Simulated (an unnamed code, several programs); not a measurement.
CdSiN2 as one 4-atom ordering (P3m1) on the wurtzite lattice, relaxed with r2SCAN in the unnamed code (plane waves, PAW): space group P3m1 (No. 156), trigonal; conventional cell a = 3.117 Å, c = 5.745 Å, 12.09 Å³ an atom. Cd is surrounded by 4 N at 2.15–2.29 Å; Si is surrounded by 4 N at 1.62–1.91 Å; N is surrounded by 3 Si at 1.91 Å and 1 Cd at 2.29 Å; N is surrounded by 1 Si at 1.62 Å and 3 Cd at 2.15 Å. The cell was then scaled with its shape and fractional coordinates held, which makes it stiffer than a relaxed compression. Computed, not measured; no magnetism was allowed, and whether the structure is a known phase isn't checked.

```tsv
V (Å³/atom)	E (meV/atom)
11.361	27.68
11.724	6.56
12.086	0.00
12.811	22.20
```

Q: Pass a cubic E = c₀ + c₁u + c₂u² + c₃u³, with u = V − 11.995 Å³, through these points.

A: c₀ = 0.40, c₁ = -8.818, c₂ = 49.409, c₃ = -7.1824 (meV and Å³).

Q: Where is the minimum, and what bulk modulus follows?

A: dE/du = 0 at u = +0.091, so V₀ = 12.09 Å³. B = V₀ d²E/dV² = 12.09 × (2c₂ + 6c₃u) = 12.09 × 94.895 = 1147 meV/Å³, and 1 meV/Å³ is 0.16022 GPa: 184 GPa. A third-order Birch-Murnaghan fit to all five points gives 12.09 Å³ and 182 GPa.

Q: Predict the energy and the pressure at the withheld volume, 12.449 Å³.

A: With u = +0.454: E ≈ 5.91 meV and P = −dE/dV ≈ -5.06 GPa. The run gives 5.81 meV and, from its stress, -5.03 GPa.

Time and hardware: 5 of the runs behind this (r2SCAN single point; inputs of 4 atoms) took 5.4 to 7.1 s of wall time each (median 6 s), on 2 threads of Arm Neoverse V1. Launch command: `dft run input.yaml --threads 2 --pin off --max-ram 2764MiB --backend cpu --events-out ev --progress --plain --runs-dir out`. The hosts were shared, so the times are rough. The unnamed code was a development build.
